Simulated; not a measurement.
A crystal relaxed with r2SCAN has space group P-6m2 (No. 187) and a = 3.645 Å, c = 8.902 Å.

| atom | site | x | y | z |
| --- | --- | --- | --- | --- |
| Ga | 1d | 0.3333 | 0.6667 | 0.5000 |
| Sc | 1c | 0.3333 | 0.6667 | 0.0000 |
| Sc | 2i | 0.6667 | 0.3333 | 0.7441 |
| Xx | 2h | 0.3333 | 0.6667 | 0.7467 |
| Xx | 1e | 0.6667 | 0.3333 | 0.0000 |
| Xx | 1f | 0.6667 | 0.3333 | 0.5000 |

With r2SCAN the valence top lies at Γ and the conduction bottom at K, 1.74 eV higher; the smallest vertical gap, at Γ, is 1.80 eV. HSE06 gives a direct gap of 2.50 eV at Γ. The lowest empty level at K lies only 0 meV higher, so the place of the conduction bottom isn't settled. Meshes: r2SCAN 12×12×4, HSE06 6×6×2. r2SCAN's ε∞ is 6.4 along x and y, 7.5 along z.

Question: Which element is Xx?
A. Sb
B. P
C. N
D. As

Answer: C. Xx is N: Sc3GaN4 as one 8-atom ordering (P-6m2) on the wurtzite lattice (no longer in that coordination). Around Ga lie 5 N at 2.10–2.20 Å; around Sc lie 5 N at 2.10–2.26 Å; around Sc lie 5 N at 2.10–2.28 Å; around N lie 4 Sc at 2.10–2.26 Å and 1 Ga at 2.20 Å; around N lie 5 Sc at 2.10–2.28 Å; around N lie 3 Ga at 2.10 Å and 2 Sc at 2.17 Å.

Simulation only: spin-unpolarised, and no claim that this is the phase found in nature.

The meshes of the hybrids are coarse, so their gaps aren't converged to the digits shown.

Time and hardware: 7 timed runs behind this (inputs of 8 atoms) took 11 s to 2.2 min of wall time each (median 94 s), on 4 threads of Arm Neoverse V2. Of these: r2SCAN single point, 16 s; r2SCAN relaxation, 78 s; HSE06 single point, 1.7 min. This isn't a like-for-like benchmark. The hosts were shared, so the times are rough. The program was a development build.
